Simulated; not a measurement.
The calculation used an electronic-structure code, DFT PBE, scalar-relativistic, plane waves, PAW. Settings: cutoff 420 eV, Γ-centred meshes spaced at most about 0.3 Å⁻¹, and about 0.25 Å⁻¹ or finer for metals (2π included), Gaussian smearing. No spin polarisation.

Temperature and zero-point effects are left out.

Problem. Order these relaxed structures of Ge₃P₅ by energy, lowest first, with the energy over the lowest of them.
A.

```xyz
8
Lattice="5.1223 0.0000 0.0000 0.0000 5.1223 0.0000 0.0000 0.0000 5.1223" Properties=species:S:1:pos:R:3 pbc="T T T"
Ge    0.0000    2.5611    2.5611
Ge    2.5611    0.0000    2.5611
Ge    2.5611    2.5611    0.0000
P     2.5611    2.5611    2.5611
P     2.5611    0.0000    0.0000
P     0.0000    0.0000    0.0000
P     0.0000    2.5611    0.0000
P     0.0000    0.0000    2.5611
```

B.

```xyz
8
Lattice="-2.5578 2.5578 5.1414 2.5578 -2.5578 5.1414 2.5578 2.5578 -5.1414" Properties=species:S:1:pos:R:3 pbc="T T T"
Ge    0.0000    2.5578    2.5707
Ge    2.5578    0.0000    2.5707
Ge    0.0000    0.0000    5.1414
P     0.0000    0.0000    2.4775
P     0.0000    0.0000    7.8053
P     0.0000    2.5578    0.0000
P     2.5578    0.0000    0.0000
P     0.0000    0.0000    0.0000
```

C.

```xyz
8
Lattice="-2.5627 2.5627 5.1269 2.5627 -2.5627 5.1269 2.5627 2.5627 -5.1269" Properties=species:S:1:pos:R:3 pbc="T T T"
Ge    0.0000    0.0000    2.5058
Ge    0.0000    0.0000    7.7480
Ge    0.0000    0.0000    5.1269
P     0.0000    2.5627    2.5634
P     2.5627    0.0000    2.5634
P     0.0000    0.0000    0.0000
P     0.0000    2.5627    0.0000
P     2.5627    0.0000    0.0000
```

Solution. A (0 meV/atom), B (12 meV/atom), C (48 meV/atom). Forms: A Pm-3m; B I4/mmm; C I4/mmm. Counting P atoms around Ge (those within 1.25 times the shortest such distance or 1.15 times the sum of covalent radii, 1.27 where that leaves under three; a slash parts the counts of unlike sites): A has Ge 6; B has Ge 6; C has Ge 4/5. C holds Ge–Ge units of three or more atoms (shortest 2.62 Å) (bonds between like non-metal atoms; other contacts aren't counted). All come from invented guesses. The lowest form computed is the arrangement of A in a distorted form (R3m), 54 meV/atom below it. Even the lowest of the cells shown lies +0.10 eV/atom against the elements.

The k mesh leaves some 4 meV/atom of noise in the energy of each metallic cell. In Pm-3m, I4/mmm at 16.8 Å³/atom an odd number of electrons in the primitive cell allows no gap without spin; a larger cell or a magnetic state could open one. Cells relaxed within their symmetry can be saddle points. Some types were kept out of the candidates beforehand, so the set may lack a known form.
